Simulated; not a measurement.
This is a relaxation of cell and atoms with the program on Al₄Sb₃N as one 8-atom ordering (I-42m) on the zincblende lattice; the level of theory is PBE. The start is a rough guess from atomic radii.

```yaml
crystal:
  lattice:
    - [-2.7344752124, 2.7344752124, 5.4689504249]
    - [2.7344752124, -2.7344752124, 5.4689504249]
    - [2.7344752124, 2.7344752124, -5.4689504249]
  atoms:
    - { symbol: "N", position: [0.0, 0.0, 0.0] }
    - { symbol: Al, position: [0.625, 0.625, 0.5] }
    - { symbol: Sb, position: [0.25, 0.75, 0.5] }
    - { symbol: Al, position: [0.875, 0.375, 0.0] }
    - { symbol: Sb, position: [0.5, 0.5, 0.0] }
    - { symbol: Al, position: [0.125, 0.125, 0.5] }
    - { symbol: Sb, position: [0.75, 0.25, 0.5] }
    - { symbol: Al, position: [0.375, 0.875, 0.0] }
kpoints:
  mp_grid: { grid: [6, 6, 6] }
hamiltonian:
  xc: pbe
scf:
  occupations: { method: fermi_dirac, width: 0.02 }
relax:
  f_tol: 0.005
  cell: {}
```

The trajectory has 10 recorded frames, each with positions in Å and forces in eV/Å. Some frames, the last among them, repeat a geometry solved again on a basis re-selected at its cell; pressure is positive in compression.

Step 1: energy 0.0 meV/atom from step 1, largest force component 3.109 eV/Å, pressure +24.38 GPa
```xyz
8
Lattice="-2.7345 2.7345 5.4690 2.7345 -2.7345 5.4690 2.7345 2.7345 -5.4690" Properties=species:S:1:pos:R:3:forces:R:3 pbc="T T T"
N     0.0000    0.0000    0.0000    0.0000    0.0000    0.0000
Al    1.3672    1.3672    4.1017    3.1087    3.1087    3.0020
Sb    2.7345    0.0000    2.7345    0.0000    0.0000    0.0000
Al   -1.3672    1.3672    6.8362   -3.1087    3.1087   -3.0020
Sb    0.0000    0.0000    5.4690    0.0000    0.0000    0.0000
Al    1.3672    1.3672   -1.3672   -3.1087   -3.1087    3.0020
Sb    0.0000    2.7345    2.7345    0.0000    0.0000    0.0000
Al    1.3672   -1.3672    6.8362    3.1087   -3.1087   -3.0020
```

Step 2: energy -605.6 meV/atom from step 1, largest force component 2.062 eV/Å, pressure +7.60 GPa
```xyz
8
Lattice="-2.8135 2.8135 5.6236 2.8135 -2.8135 5.6236 2.8135 2.8135 -5.6236" Properties=species:S:1:pos:R:3:forces:R:3 pbc="T T T"
N     0.0000    0.0000    0.0000    0.0000    0.0000    0.0000
Al    1.5249    1.5249    4.3321    2.0621    2.0621    1.6235
Sb    2.8135    0.0000    2.8118    0.0000    0.0000    0.0000
Al   -1.5249    1.5249    6.9151   -2.0621    2.0621   -1.6235
Sb    0.0000    0.0000    5.6236    0.0000    0.0000    0.0000
Al    1.2886    1.2886   -1.2915   -2.0621   -2.0621    1.6235
Sb    0.0000    2.8135    2.8118    0.0000    0.0000    0.0000
Al    1.5249   -1.5249    6.9151    2.0621   -2.0621   -1.6235
```

Step 3: energy -856.9 meV/atom from step 1, largest force component 0.959 eV/Å, pressure +3.59 GPa
```xyz
8
Lattice="-2.8200 2.8200 5.6221 2.8200 -2.8200 5.6221 2.8200 2.8200 -5.6221" Properties=species:S:1:pos:R:3:forces:R:3 pbc="T T T"
N     0.0000    0.0000    0.0000    0.0000    0.0000    0.0000
Al    1.6524    1.6524    4.4289    0.9591    0.9591    0.4959
Sb    2.8200    0.0000    2.8111    0.0000    0.0000    0.0000
Al   -1.6524    1.6524    6.8154   -0.9591    0.9591   -0.4959
Sb    0.0000    0.0000    5.6221    0.0000    0.0000    0.0000
Al    1.1676    1.1676   -1.1933   -0.9591   -0.9591    0.4959
Sb    0.0000    2.8200    2.8111    0.0000    0.0000    0.0000
Al    1.6524   -1.6524    6.8154    0.9591   -0.9591   -0.4959
```

Task: How does the relaxation go on, and where does it end?

Result:
Step 4: energy -896.2 meV/atom from step 1, largest force component 0.569 eV/Å, pressure +2.32 GPa
```xyz
8
Lattice="-2.8653 2.8653 5.5251 2.8653 -2.8653 5.5251 2.8653 2.8653 -5.5251" Properties=species:S:1:pos:R:3:forces:R:3 pbc="T T T"
N     0.0000    0.0000    0.0000    0.0000    0.0000    0.0000
Al    1.7820    1.7820    4.4020   -0.4372   -0.4372   -0.5691
Sb    2.8653    0.0000    2.7625    0.0000    0.0000    0.0000
Al   -1.7820    1.7820    6.6482    0.4372   -0.4372    0.5691
Sb    0.0000    0.0000    5.5251    0.0000    0.0000    0.0000
Al    1.0833    1.0833   -1.1231    0.4372    0.4372   -0.5691
Sb    0.0000    2.8653    2.7625    0.0000    0.0000    0.0000
Al    1.7820   -1.7820    6.6482   -0.4372    0.4372    0.5691
```

Step 5: energy -908.6 meV/atom from step 1, largest force component 0.163 eV/Å, pressure +0.10 GPa
```xyz
8
Lattice="-2.8936 2.8936 5.5601 2.8936 -2.8936 5.5601 2.8936 2.8936 -5.5601" Properties=species:S:1:pos:R:3:forces:R:3 pbc="T T T"
N     0.0000    0.0000    0.0000    0.0000    0.0000    0.0000
Al    1.7729    1.7729    4.3885    0.0642    0.0642    0.1626
Sb    2.8936    0.0000    2.7801    0.0000    0.0000    0.0000
Al   -1.7729    1.7729    6.7318   -0.0642    0.0642   -0.1626
Sb    0.0000    0.0000    5.5601    0.0000    0.0000    0.0000
Al    1.1207    1.1207   -1.1716   -0.0642   -0.0642    0.1626
Sb    0.0000    2.8936    2.7801    0.0000    0.0000    0.0000
Al    1.7729   -1.7729    6.7318    0.0642   -0.0642   -0.1626
```

Step 6: energy -909.2 meV/atom from step 1, largest force component 0.031 eV/Å, pressure +0.13 GPa
```xyz
8
Lattice="-2.8906 2.8906 5.5695 2.8906 -2.8906 5.5695 2.8906 2.8906 -5.5695" Properties=species:S:1:pos:R:3:forces:R:3 pbc="T T T"
N     0.0000    0.0000    0.0000    0.0000    0.0000    0.0000
Al    1.7736    1.7736    4.4049    0.0123    0.0123    0.0312
Sb    2.8906    0.0000    2.7848    0.0000    0.0000    0.0000
Al   -1.7736    1.7736    6.7342   -0.0123    0.0123   -0.0312
Sb    0.0000    0.0000    5.5695    0.0000    0.0000    0.0000
Al    1.1170    1.1170   -1.1646   -0.0123   -0.0123    0.0312
Sb    0.0000    2.8906    2.7848    0.0000    0.0000    0.0000
Al    1.7736   -1.7736    6.7342    0.0123   -0.0123   -0.0312
```

Step 7: energy -909.2 meV/atom from step 1, largest force component 0.002 eV/Å, pressure 0.00 GPa
```xyz
8
Lattice="-2.8912 2.8912 5.5780 2.8912 -2.8912 5.5780 2.8912 2.8912 -5.5780" Properties=species:S:1:pos:R:3:forces:R:3 pbc="T T T"
N     0.0000    0.0000    0.0000    0.0000    0.0000    0.0000
Al    1.7749    1.7749    4.4134   -0.0015   -0.0015    0.0017
Sb    2.8912    0.0000    2.7890    0.0000    0.0000    0.0000
Al   -1.7749    1.7749    6.7426    0.0015   -0.0015   -0.0017
Sb    0.0000    0.0000    5.5780    0.0000    0.0000    0.0000
Al    1.1163    1.1163   -1.1646    0.0015    0.0015    0.0017
Sb    0.0000    2.8912    2.7890    0.0000    0.0000    0.0000
Al    1.7749   -1.7749    6.7426   -0.0015    0.0015   -0.0017
```

Step 8: energy -912.3 meV/atom from step 1, largest force component 0.002 eV/Å, pressure +0.17 GPa
```xyz
8
Lattice="-2.8912 2.8912 5.5780 2.8912 -2.8912 5.5780 2.8912 2.8912 -5.5780" Properties=species:S:1:pos:R:3:forces:R:3 pbc="T T T"
N     0.0000    0.0000    0.0000    0.0000    0.0000    0.0000
Al    1.7749    1.7749    4.4134   -0.0016   -0.0016    0.0014
Sb    2.8912    0.0000    2.7890    0.0000    0.0000    0.0000
Al   -1.7749    1.7749    6.7426    0.0016   -0.0016   -0.0014
Sb    0.0000    0.0000    5.5780    0.0000    0.0000    0.0000
Al    1.1163    1.1163   -1.1646    0.0016    0.0016    0.0014
Sb    0.0000    2.8912    2.7890    0.0000    0.0000    0.0000
Al    1.7749   -1.7749    6.7426   -0.0016    0.0016   -0.0014
```

Step 9: energy -912.3 meV/atom from step 1, largest force component 0.002 eV/Å, pressure +0.01 GPa
```xyz
8
Lattice="-2.8952 2.8952 5.5758 2.8952 -2.8952 5.5758 2.8952 2.8952 -5.5758" Properties=species:S:1:pos:R:3:forces:R:3 pbc="T T T"
N     0.0000    0.0000    0.0000    0.0000    0.0000    0.0000
Al    1.7774    1.7774    4.4118   -0.0007   -0.0007    0.0020
Sb    2.8952    0.0000    2.7879    0.0000    0.0000    0.0000
Al   -1.7774    1.7774    6.7397    0.0007   -0.0007   -0.0020
Sb    0.0000    0.0000    5.5758    0.0000    0.0000    0.0000
Al    1.1178    1.1178   -1.1639    0.0007    0.0007    0.0020
Sb    0.0000    2.8952    2.7879    0.0000    0.0000    0.0000
Al    1.7774   -1.7774    6.7397   -0.0007    0.0007   -0.0020
```

Step 10: energy -912.3 meV/atom from step 1, largest force component 0.002 eV/Å, pressure +0.01 GPa
```xyz
8
Lattice="-2.8952 2.8952 5.5758 2.8952 -2.8952 5.5758 2.8952 2.8952 -5.5758" Properties=species:S:1:pos:R:3:forces:R:3 pbc="T T T"
N     0.0000    0.0000    0.0000    0.0000    0.0000    0.0000
Al    1.7774    1.7774    4.4118   -0.0007   -0.0007    0.0020
Sb    2.8952    0.0000    2.7879    0.0000    0.0000    0.0000
Al   -1.7774    1.7774    6.7397    0.0007   -0.0007   -0.0020
Sb    0.0000    0.0000    5.5758    0.0000    0.0000    0.0000
Al    1.1178    1.1178   -1.1639    0.0007    0.0007    0.0020
Sb    0.0000    2.8952    2.7879    0.0000    0.0000    0.0000
Al    1.7774   -1.7774    6.7397   -0.0007    0.0007   -0.0020
```

In 8 steps the volume changed by +14.3 %; between the first SCF and the last, each on a basis chosen for its cell, the energy fell by 912 meV an atom. Final cell: it is tetragonal, I-42m (No. 121); a = 5.790 Å, c = 11.152 Å in the conventional setting, 23.37 Å³ an atom. N is surrounded by 4 Al at 1.96 Å; Al is surrounded by 1 N at 1.96 Å and 3 Sb at 2.65–2.77 Å; Sb is surrounded by 4 Al at 2.65 Å; Sb is surrounded by 4 Al at 2.77 Å.

Command: `dft run input.yaml --threads 4 --pin off --max-ram 6451MiB --backend cpu --events-out ev --progress --plain --runs-dir out`.

Task: What wall time did it need on 4 threads of Arm Neoverse V1 (shared host), load about 0.4 per core, and how much host memory at the peak?

Result: About 38 s, with a peak of 0.58 GiB.

The calculation is spin-unpolarised, and the structure need not be a phase that has been made.
